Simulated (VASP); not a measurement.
CdGeAs₂ (II-IV-V2 ordering on zincblende lattice): one LDA single-point calculation in two programs

```xyz
4
Lattice="2.0932 1.2085 6.8507 -2.0932 1.2085 6.8507 0.0000 -2.4170 6.8507" Properties=species:S:1:pos:R:3 pbc="T T T"
Cd    2.0932    1.2085    6.9420
Ge    0.0000    0.0000   10.1486
As    0.0000    0.0000    7.7770
As    0.0000    0.0000   17.9491
```

Each program uses its own PAW datasets. VASP's cell holds 36 valence electrons and the unnamed code's 64. LDA means the Perdew–Zunger form with relativistic exchange in VASP and the Perdew–Wang form in the unnamed code. The unnamed code's stress includes a Pulay correction; VASP's doesn't.

Cutoffs: 520 eV in VASP, 420 eV in the unnamed code. k meshes: 8×8×8 and 8×8×8.

```tsv
	VASP	unnamed code
gap between bands v and c	-0.80 eV (bands overlap: a metal)	-0.80 eV (bands overlap: a metal)
least direct gap	0.00 eV	0.00 eV
pressure	-2.2 GPa	-2.5 GPa
largest force	0.22 eV/Å	0.23 eV/Å
```

Band v is the last that the valence electrons fill when counted band by band, and c is the next. Levels in eV from the top of v, the unnamed code:

```json
{"point": "Γ", "v−1": "-0.88", "v": "0.00", "c": "0.00", "c+1": "1.10"}
{"point": "L", "v−1": "-3.43", "v": "-1.52", "c": "0.08", "c+1": "2.74"}
{"point": "B1", "v−1": "-2.98", "v": "-2.10", "c": "1.20", "c+1": "1.77"}
{"point": "B", "v−1": "-2.98", "v": "-2.10", "c": "1.20", "c+1": "1.77"}
{"point": "Z", "v−1": "-1.24", "v": "-0.34", "c": "-0.34", "c+1": "2.14"}
{"point": "X", "v−1": "-3.11", "v": "-2.12", "c": "1.16", "c+1": "2.13"}
{"point": "Q", "v−1": "-3.11", "v": "-2.12", "c": "1.16", "c+1": "2.13"}
{"point": "F", "v−1": "-1.66", "v": "-1.10", "c": "-0.80", "c+1": "0.82"}
```

VASP:

```json
{"point": "Γ", "v−1": "-0.89", "v": "0.00", "c": "0.00", "c+1": "1.13"}
{"point": "L", "v−1": "-3.44", "v": "-1.52", "c": "0.08", "c+1": "2.75"}
{"point": "B1", "v−1": "-2.99", "v": "-2.11", "c": "1.21", "c+1": "1.76"}
{"point": "B", "v−1": "-2.99", "v": "-2.11", "c": "1.21", "c+1": "1.76"}
{"point": "Z", "v−1": "-1.24", "v": "-0.34", "c": "-0.34", "c+1": "2.17"}
{"point": "X", "v−1": "-3.12", "v": "-2.13", "c": "1.16", "c+1": "2.13"}
{"point": "Q", "v−1": "-3.12", "v": "-2.13", "c": "1.16", "c+1": "2.13"}
{"point": "F", "v−1": "-1.67", "v": "-1.10", "c": "-0.80", "c+1": "0.81"}
```

Forces (eV/Å), VASP:

```json
{"atom": "Cd", "Fx": "0.000", "Fy": "0.000", "Fz": "-0.015"}
{"atom": "Ge", "Fx": "0.000", "Fy": "0.000", "Fz": "0.119"}
{"atom": "As", "Fx": "0.000", "Fy": "0.000", "Fz": "-0.215"}
{"atom": "As", "Fx": "0.000", "Fy": "0.000", "Fz": "0.112"}
```

unnamed code:

```tsv
atom	Fx	Fy	Fz
Cd	0.000	0.000	0.007
Ge	0.000	0.000	0.100
As	0.000	0.000	-0.226
As	0.000	0.000	0.119
```

Run time: the LDA single point behind this (4 atoms in its input) took 6.1 min (wall time) on one MPI rank of Intel Xeon Platinum 8488C. Command: `mpirun -np 1 vasp_std`. The host was shared, so the time is rough.
